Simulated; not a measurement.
# Zr₂Pb₂O₃: competing structures

Theory: DFT PBE, scalar-relativistic, plane waves, PAW. Settings: cutoff 420 eV, Γ-centred meshes spaced at most about 0.3 Å⁻¹, and about 0.25 Å⁻¹ or finer for metals (2π included), Gaussian smearing. No spin polarisation.

Energies over the elements count from the elements' standard structures at the same level (O₂ as a molecule), with no fitted energy shifts.

Temperature and zero-point effects are left out. The comparison covers the computed candidates alone. Weakly bound directions are ill-defined at this level, which has no dispersion term (P-3m1), and this can change margins and order among such cells. These runs have no spin–orbit coupling, which can matter for Pb.

Invented guesses were relaxed alike, and ends that match in structure were merged. ΔE counts from the first row. Coordination counts O atoms around Pb and Zr (those within 1.25 times the shortest such distance or 1.15 times the sum of covalent radii, 1.27 where that leaves under three; a plus sign parts nearer from farther groups; the shortest distance is added where it exceeds 1.18 times the sum of covalent radii). The ends were matched against large subsets of the Crystallography Open Database and the Materials Project, so a missing match doesn't prove that a structure is unreported.

```json
{"#": "1", "reached from": "a cell proposed by chemical analogy", "type and space group": "P-3m1 (No. 164)", "atoms": "7", "Å³/atom": "20.1", "coordination": "Zr 3+3, Pb 3 from 4.1 Å", "ΔE (meV/atom)": "0", "gap on mesh (eV)": "0.00", "in databases": "no match"}
{"#": "2", "reached from": "a cell proposed by chemical analogy", "type and space group": "P4/mmm (No. 123)", "atoms": "7", "Å³/atom": "18.7", "coordination": "Zr 1+4, Pb 1 from 3.0 Å", "ΔE (meV/atom)": "23", "gap on mesh (eV)": "0.00", "in databases": "no match"}
{"#": "3", "reached from": "a cell proposed by chemical analogy", "type and space group": "I2_13 (No. 199)", "atoms": "14", "Å³/atom": "24.6", "coordination": "Zr 3, Pb 3+3 from 3.3 Å", "ΔE (meV/atom)": "110", "gap on mesh (eV)": "0.00", "in databases": "no match"}
```

The lowest: Space group P-3m1 (No. 164), trigonal, a = 3.344 Å, c = 14.501 Å. Around Zr lie 3 O at 2.13 Å and 3 O at 2.35 Å; Pb has 9 Pb at 3.34–3.43 Å; around O on a site of symmetry 3m lie 3 Zr at 2.13 Å; O on a site of symmetry -3m has 6 Zr at 2.35 Å. Its energy over the elements is −1.92 eV/atom. It lies below the elements, which doesn't yet make it stable against other compounds or structures. An observed structure of this formula, if there is one, may be missing.

Space group P-3m1 (No. 164). a = 3.344 Å, b = 3.344 Å, c = 14.501 Å, α = 90.00°, β = 90.00°, γ = 120.00°
```csv
atom,site,symmetry,x,y,z
Zr,2d,3m.,0.6667,0.3333,0.9082
Pb,2d,3m.,0.3333,0.6667,0.4022
O,2d,3m.,0.3333,0.6667,0.8460
O,1a,-3m.,0.0000,0.0000,0.0000
```

The second: Space group P4/mmm (No. 123), tetragonal, a = 3.159 Å, c = 13.145 Å. Around Zr lie 1 O at 1.93 Å, 4 O at 2.23 Å and 4 Zr at 3.16 Å; around Pb lie 1 O at 3.03 Å and 5 Pb at 3.16–3.20 Å; around O on a site of symmetry 4/mmm lie 2 Zr at 1.93 Å; around O on a site of symmetry 4mm lie 4 Zr at 2.23 Å, 4 O at 2.96 Å and 1 Pb at 3.03 Å. Counting O atoms around Pb and Zr, the first has Zr 3+3, Pb 3 from 4.1 Å and the second has Zr 1+4, Pb 1 from 3.0 Å. Cells relaxed within their symmetry can be saddle points. Some candidate types were left out of the draw beforehand, so a known form may be missing.
